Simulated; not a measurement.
**KSrVO4: ⁸⁷Sr nuclear quadrupole resonance**

Cell: a COD entry whose atoms were relaxed with PBE, the cell held.

Space group P2_12_12_1 (No. 19); a = 5.8650, b = 7.4910, c = 10.0210 Å.

| site | Wyckoff | site symmetry | x | y | z |
| --- | --- | --- | --- | --- | --- |
| K | 4a | 1 | 0.5172 | 0.5912 | 0.9234 |
| Sr | 4a | 1 | 0.9793 | 0.2513 | 0.8015 |
| V | 4a | 1 | 0.0167 | 0.4743 | 0.0846 |
| O13 | 4a | 1 | 0.2645 | 0.9872 | 0.8301 |
| O17 | 4a | 1 | 0.0708 | 0.2525 | 0.0619 |
| O21 | 4a | 1 | 0.7444 | 0.9444 | 0.8259 |
| O25 | 4a | 1 | 0.0070 | 0.5718 | 0.9285 |

One atom of each set is listed.

Level of theory: DFT, r2SCAN, plane waves and PAW, scalar-relativistic, 500 eV cutoff, Γ-centred 4×3×2 k-points, Fermi–Dirac smearing 0.02 eV.

⁸⁷Sr: I = 9/2, Q = 305.0 mb (year-2017 value). Static lattice, zero field.

Question: Predict the zero-field ⁸⁷Sr lines of each site.

Answer: For I = 9/2 and η = 0 the lines are |C_Q|/24 times 1, 2, 3 and 4; η shifts the lowest up most. At large η the states mix, and weaker lines appear at sums of the main ones; lines under 5 % of the strongest are left out.

```
site  atoms  V_zz (10²¹ V/m²)  C_Q (MHz)     η        line frequencies (MHz)
  Sr      4              4.70       34.7  0.87  3.28, 3.72, 4.80, 5.41, 7.00
```

The largest force is 0.4 eV/Å, so the atoms aren't at the calculated equilibrium and relaxing them would move these values. Without spin–orbit coupling (the program notes it for Sr) the gradients can shift by some per cent, and by up to a factor of two, as the program warns.

Run time: the run behind this (28 atoms in its input) took 4.9 min on one thread of Arm Neoverse V1, with a peak memory of 1.7 GiB. Command: `dft run input.yaml --threads 1 --pin off --max-ram 3072MiB --backend cpu --events-out ev --progress --plain --runs-dir out`. The host was shared, and the program was a development build.
